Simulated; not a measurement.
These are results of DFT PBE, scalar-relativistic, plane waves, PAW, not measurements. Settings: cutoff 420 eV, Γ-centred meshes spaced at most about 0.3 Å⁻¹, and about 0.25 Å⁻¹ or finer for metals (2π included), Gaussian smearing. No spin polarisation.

Each guess is relaxed in cell and atoms at zero pressure, on a coarse mesh first where it starts far from rest and then on a converged one. The steps can't lower the symmetry of the start, but it can rise. Energies are static (0 K, no zero-point motion).

Two unrelaxed guesses for Ir3Ru2:

A.

```cif
data_structure
_symmetry_space_group_name_H-M 'P-6m2'
_symmetry_Int_Tables_number 187
_cell_length_a 2.7122
_cell_length_b 2.7122
_cell_length_c 21.7849
_cell_angle_alpha 90.000
_cell_angle_beta 90.000
_cell_angle_gamma 120.000
_cell_volume 138.78
loop_
_atom_site_label
_atom_site_type_symbol
_atom_site_symmetry_multiplicity
_atom_site_Wyckoff_symbol
_atom_site_fract_x
_atom_site_fract_y
_atom_site_fract_z
_atom_site_occupancy
Ru1 Ru 2 g 0.00000 0.00000 0.90000 1
Ru2 Ru 2 h 0.33333 0.66667 0.20000 1
Ir1 Ir 2 g 0.00000 0.00000 0.30000 1
Ir2 Ir 1 b 0.00000 0.00000 0.50000 1
Ir3 Ir 1 c 0.33333 0.66667 0.00000 1
Ir4 Ir 2 h 0.33333 0.66667 0.40000 1
```

B.

```cif
data_structure
_symmetry_space_group_name_H-M 'R-3m:H'
_symmetry_Int_Tables_number 166
_cell_length_a 2.6974
_cell_length_b 2.6974
_cell_length_c 33.0363
_cell_angle_alpha 90.000
_cell_angle_beta 90.000
_cell_angle_gamma 120.000
_cell_volume 208.17
loop_
_atom_site_label
_atom_site_type_symbol
_atom_site_symmetry_multiplicity
_atom_site_Wyckoff_symbol
_atom_site_fract_x
_atom_site_fract_y
_atom_site_fract_z
_atom_site_occupancy
Ru1 Ru 6 c 0.00000 0.00000 0.10000 1
Ir1 Ir 6 c 0.00000 0.00000 0.30000 1
Ir2 Ir 3 b 0.33333 0.66667 0.16667 1
```

Question: Where do they end, and which end is lower?

Answer: B ends lower, by 21 meV/atom. A: P-6m2 at 13.9 Å³/atom → P-6m2 at 14.2 Å³/atom; B: R-3m at 13.9 Å³/atom → R-3m at 14.2 Å³/atom. Counting all near atoms (those within 1.25 times the shortest distance at each site), the end of A and the end of B both have Ru 12, Ir 12. End of A. Conventional cell: a = 2.739 Å, c = 21.902 Å. Ru on its first site has 9 Ru at 2.63–2.74 Å and 3 Ir at 2.71 Å; Ru on its second site has 9 Ru at 2.63–2.74 Å and 3 Ir at 2.68 Å; around Ir on a site of symmetry 3m lie 3 Ru at 2.68 Å and 9 Ir at 2.74–2.75 Å; 3 more sites not described. End of B. Conventional cell: a = 2.718 Å, c = 33.330 Å. Ru has 6 Ir at 2.69–2.72 Å and 6 Ru at 2.72 Å; Ir on a site of symmetry 3m has 3 Ru at 2.69 Å and 9 Ir at 2.72–2.78 Å; Ir on a site of symmetry -3m has 6 Ir at 2.72 Å and 6 Ru at 2.72 Å.

Cells without such a test can be saddle points. Shaken at random and relaxed again, the end of A came back. Neither end is the lowest form computed: that has Ru and Ir ordered on hcp sites, space group P-6m2 (No. 187) and lies 1 meV/atom below the better end. The k mesh leaves some 4 meV/atom of noise in the energy of each metallic cell. Spin–orbit coupling, which can matter for Ir, is left out. Some candidate types were left out of the draw beforehand, so a known form may be missing.
